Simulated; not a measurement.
ZrB under compression: one row to predict

It was reached by relaxing an invented guess, and it needn't be the stable form of this composition.

All numbers below come from DFT PBE, scalar-relativistic, plane waves, PAW. Plane waves to 420 eV, a 12×12×12 mesh through Γ for the 4-atom cell and 0.10 eV Gaussian smearing; no spin polarisation.

```yaml
crystal:
  lattice:
    - [1.59624, 0.92159, 6.30208]
    - [-1.59624, 0.92159, 6.30208]
    - [0.00000, -1.84318, 6.30208]
  atoms:
    - { symbol: Zr, position: [0.90909, 0.90909, 0.90909] }
    - { symbol: Zr, position: [0.09091, 0.09091, 0.09091] }
    - { symbol: B, position: [0.66636, 0.66636, 0.66636] }
    - { symbol: B, position: [0.33364, 0.33364, 0.33364] }
```

The cell was set to several volumes, with shape and atoms relaxed at each where symmetry leaves them free. Pressure is positive in compression, and energies count from the lowest row. No row has a gap on its mesh.

| row | V (Å³/atom) | P (GPa) | ΔE (meV/atom) |
| --- | --- | --- | --- |
| 1 | 12.238 | 25.26 | 118.6 |
| 2 | 12.655 | ? | ? |
| 3 | 13.072 | 10.75 | 26.6 |
| 4 | 13.489 | 4.96 | 6.3 |
| 5 | 13.906 | 0.03 | 0.0 |
| 6 | 14.324 | -4.16 | 5.5 |
| 7 | 14.741 | -7.66 | 21.1 |
| 8 | 15.297 | -11.35 | 54.4 |

**Question.** Find B = −V·ΔP/ΔV from rows 4 and 6 and from rows 1 and 3, and from the two its slope B′ and its value B0 at zero pressure.

**Answer.** Rows 4 and 6 give −(13.489 + 14.324)/2 × (-4.16 − (4.96))/(14.324 − 13.489) = 151.9 GPa at a mean pressure of 0.40 GPa. Rows 1 and 3 give −(12.238 + 13.072)/2 × (10.75 − (25.26))/(13.072 − 12.238) = 220.2 GPa at a mean pressure of 18.01 GPa. So B′ = (220.2 − 151.9)/(18.01 − (0.40)) = 3.88 and B0 = 151.9 − 3.88 × (0.40) = 150.3 GPa. A third-order Birch–Murnaghan fit to all the energies gives B0 = 149.8 GPa and B′ = 4.4.

**Question.** Estimate the pressure and energy of row 2.

**Answer.** From row 5, V0 = 13.906 × (1 + (0.03)/150.3) = 13.909 Å³/atom. Murnaghan's form P = (B0/B′)·[(V0/V)^B′ − 1] gives (150.3/3.88) × [(13.909/12.655)^3.88 − 1] = 17.15 GPa; the computed pressure is 17.48 GPa, so the estimate is off by -0.33 GPa. The work of compression from row 3, with the mean of the two pressures, gives ΔE = 26.6 + (17.15 + 10.75)/2 × (13.072 − 12.655)/160.2 × 1000 = 62.9 meV/atom (1 eV/Å³ = 160.2 GPa); the computed value is 63.1 meV/atom.

All volumes keep the k mesh of the relaxed cell. A later test with randomly moved atoms came back to the same energy, though modes that don't fit the test's cell weren't probed.

Wall times with 4 atoms in the input, where recorded: PBE cell relaxation (2 runs), 18 to 51 s each; PBE fixed-volume relaxation (7 runs), 33 to 47 s each. They ran on one thread of Arm Neoverse V2. Launch command: `dft run input.yaml --threads 1 --pin off --max-ram 2560MiB --backend cpu --events-out ev --progress --plain --runs-dir out`. This isn't a like-for-like benchmark. The hosts were shared, so the times are rough. The program was a development build.
